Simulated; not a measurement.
# GdSn3 (AuCu3 type): zero-pressure volume and bulk modulus with RPBE

An exercise on one series of results from a longer session: the logs are not shown, and one member is left open.

Computed with an electronic-structure code (DFT RPBE with U = 6 eV on Gd 4f, scalar-relativistic, plane waves, PAW, unless a step's input says otherwise).

2 further runs of the same task are left out: 1 that didn't finish, 1 set aside as unsound or not needed.

## The structure to begin with

It takes space group Pm-3m (No. 221, cubic). Conventional cell: a = 4.670 Å, b = 4.670 Å, c = 4.670 Å, α = 90.00°, β = 90.00°, γ = 90.00°. Around Gd (site symmetry m-3m) lie 12 Sn at 3.30 Å. Sn (site symmetry 4/mmm) has 4 Gd at 3.30 Å and 8 Sn at 3.30 Å as nearest neighbours.

Coordinates:

```cif
data_structure
_symmetry_space_group_name_H-M 'Pm-3m'
_symmetry_Int_Tables_number 221
_cell_length_a 4.6700
_cell_length_b 4.6700
_cell_length_c 4.6700
_cell_angle_alpha 90.000
_cell_angle_beta 90.000
_cell_angle_gamma 90.000
_cell_volume 101.85
loop_
_atom_site_label
_atom_site_type_symbol
_atom_site_symmetry_multiplicity
_atom_site_Wyckoff_symbol
_atom_site_fract_x
_atom_site_fract_y
_atom_site_fract_z
_atom_site_occupancy
Gd1 Gd 1 a 0.00000 0.00000 0.00000 1
Sn1 Sn 3 c 0.00000 0.50000 0.50000 1
```

At PBE+U (U_eff = 6 eV on Gd 4f), an earlier run found 3.05 GPa for this cell of 25.462 Å³/atom (6×6×6 mesh), no gap, moments in the atoms' spheres Gd 7.12 μB. The cell is compressed at this level.

The first run:

The input, input.yaml:

```yaml
crystal:
  lattice:
    - [4.6700005655, 0.0, 0.0]
    - [0.0, 4.6700005655, 0.0]
    - [0.0, 0.0, 4.6700005655]
  atoms:
    - { symbol: Gd, position: [0.0, 0.0, 0.0], spin: 7.84 }
    - { symbol: Sn, position: [0.0, 0.5, 0.5] }
    - { symbol: Sn, position: [0.5, 0.5, 0.0] }
    - { symbol: Sn, position: [0.5, 0.0, 0.5] }
basis:
  ecutwfc: 420
  ecutrho_ratio: 4
kpoints:
  mp_grid: { grid: [6, 6, 6] }
hamiltonian:
  xc: rpbe
  hubbard: { sites: [{ species: Gd, l: f, u_eff: 6.0 }] }
scf:
  occupations: { method: gaussian, width: 0.05 }
  lower_state_search: "off"
output:
  forces: true
  stress: true
  eigenvalues: true
  populations: true
  hubbard: { sites: [{ species: Gd, l: f }] }
magnetization:
  spin_polarized: true
checkpoint:
  read: start.run
  write: ck
  compress: false
  write_wavefunctions: false
  write_every: 100000
```

start.run holds the state of a PBE+U run on this cell.

Launch:

```bash
dft run input.yaml --threads 4 --pin off --max-ram 6144MiB --backend cpu --events-out ev --progress --plain --runs-dir out
```

Steps of the session up to this table: At the given cell; Stepping to 26.291 Å³/atom; Stepping to 27.591 Å³/atom; Volume × 0.98 of the new zero; Volume × 1.02 of the new zero; Volume × 0.96 of the new zero; Volume × 1.04 of the new zero.

One table of the session follows, with a row left open; its other results are not shown here.

It belongs to the step «Energy and pressure against volume». 

```
volume (Å³/atom)  energy (meV/atom)  pressure (GPa)
          26.488               7.30            2.26
          27.039               1.70            1.04
          27.591               0.00           -0.02
          28.143                  ?               ?
          28.695               6.65           -1.87
```

**Question.** Estimate the row for volume (Å³/atom) = 28.143.

Worked estimate for «energy (meV/atom)». A straight line through the neighbours (27.591, 0.00) and (28.695, 6.65) gives 0.00 + (6.65 − 0.00) × (28.143 − 27.591) / (28.695 − 27.591) = 3.33; a parabola fitted to 3 rows on both sides gives 1.65.

The run gave: energy (meV/atom): 1.73; pressure (GPa): -0.98. In «energy (meV/atom)» the line misses by +1.60 and the parabola by -0.08.

To keep in mind: Warnings in the runs' records: filled band counts differ across k points.

Wall-clock times with 4 atoms in the input, where recorded: PBE+U single point, 3.3 s; RPBE+U single point (7 runs), 3.3 to 7 s each. They ran on 4 threads of Intel Xeon Platinum 8259CL (Skylake/Cascade Lake). Each time covers all that its run computed. The hosts were shared, so the times are rough. The program was a development build.
